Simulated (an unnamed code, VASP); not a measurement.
# SiC in VASP and in the unnamed code

INCAR

```
PREC     = Accurate       # precision mode
ENCUT    = 520            # plane-wave cutoff, eV
EDIFF    = 1E-6           # SCF threshold, eV
ISMEAR   = 0              # smearing method
SIGMA    = 0.1            # smearing width, eV
LREAL    = False          # projectors in reciprocal space
LASPH    = True           # aspherical terms in the spheres
NELM     = 100            # most SCF steps
ALGO     = Normal         # electronic algorithm
ISIF     = 2              # what is computed and relaxed
LWAVE    = False          # write WAVECAR
LCHARG   = False          # write CHGCAR
GGA      = PE             # functional
NBANDS   = 26             # bands
```

Contents of KPOINTS:

```
regular mesh
0
Gamma
  4 6 4
```

POSCAR

```
SiC
1.0
    5.1035142300      0.0000000000      0.0000000000
    0.0000000000      3.1176070300      0.0000000000
    0.0000000000      0.0000000000      5.2403714200
Si C
4 4
Direct
    0.8210678200      0.7500000000      0.4095370000
    0.6789321800      0.2500000000      0.9095370000
    0.3210678200      0.7500000000      0.0904630000
    0.1789321800      0.2500000000      0.5904630000
    0.8210678200      0.2500000000      0.5904630000
    0.6789321800      0.7500000000      0.0904630000
    0.3210678200      0.2500000000      0.9095370000
    0.1789321800      0.7500000000      0.4095370000
```

Input for the unnamed code:

```yaml
crystal:
  lattice:
    - [5.10351423, 0.0, 0.0]
    - [0.0, 3.11760703, 0.0]
    - [0.0, 0.0, 5.24037142]
  atoms:
    - { symbol: Si, position: [0.82106782, 0.75, 0.409537] }
    - { symbol: Si, position: [0.67893218, 0.25, 0.909537] }
    - { symbol: Si, position: [0.32106782, 0.75, 0.090463] }
    - { symbol: Si, position: [0.17893218, 0.25, 0.590463] }
    - { symbol: C, position: [0.82106782, 0.25, 0.590463] }
    - { symbol: C, position: [0.67893218, 0.75, 0.090463] }
    - { symbol: C, position: [0.32106782, 0.25, 0.909537] }
    - { symbol: C, position: [0.17893218, 0.75, 0.409537] }
basis:
  ecutwfc: 420
kpoints:
  mp_grid: { grid: [4, 6, 4] }
hamiltonian:
  xc: pbe
scf:
  occupations: { method: gaussian, width: 0.1 }
  lower_state_search: "off"
output:
  forces: true
  stress: true
  eigenvalues: true
```

Alike in both runs: task single point; functional PBE; k mesh 4 × 6 × 4; occupations gaussian, width 0.1 eV; no spin polarisation.

|  | VASP | unnamed code |
| --- | --- | --- |
| version | VASP 6.6.1 | unnamed code |
| potentials or method | VASP PAW PBE potentials, release 64 (Si, C) | scalar-relativistic, plane waves, PAW |
| plane-wave cutoff (eV) | 520 | 420 |
| valence electrons in the cell | 32 | 32 |

```csv
,VASP,unnamed code,unnamed code less VASP
gap on the k mesh at the Fermi level (eV),2.42,2.42,+0.009
least direct gap on the mesh (eV),3.57,3.57,+0.005
pressure (GPa),25.7,25.8,+0.13
largest component of the traceless stress (GPa),14.64,14.51,-0.133
rms of the force components (eV/Å),1.325,1.320,-0.0044
```

Atom by atom the forces differ by 0.005 eV/Å (rms over components).

Caveats: so large a pressure means that the cell lies far from this level's equilibrium, or that cutoff or potentials fall short (VASP); forces of over 1 eV/Å show positions far from the minimum, so gaps and moduli don't describe the material at rest. A k mesh can miss the band edges.

How long it took:

- unnamed code: 4.6 s of wall time on 1 thread of an Arm Neoverse V1, started by `dft run input.yaml --threads 1 --pin off --max-ram 2560MiB --backend cpu --events-out ev --progress --plain --runs-dir out`.

Each run was timed once on a shared host, so it is rough. A run may also have computed things that aren't shown. The unnamed code was a development build.
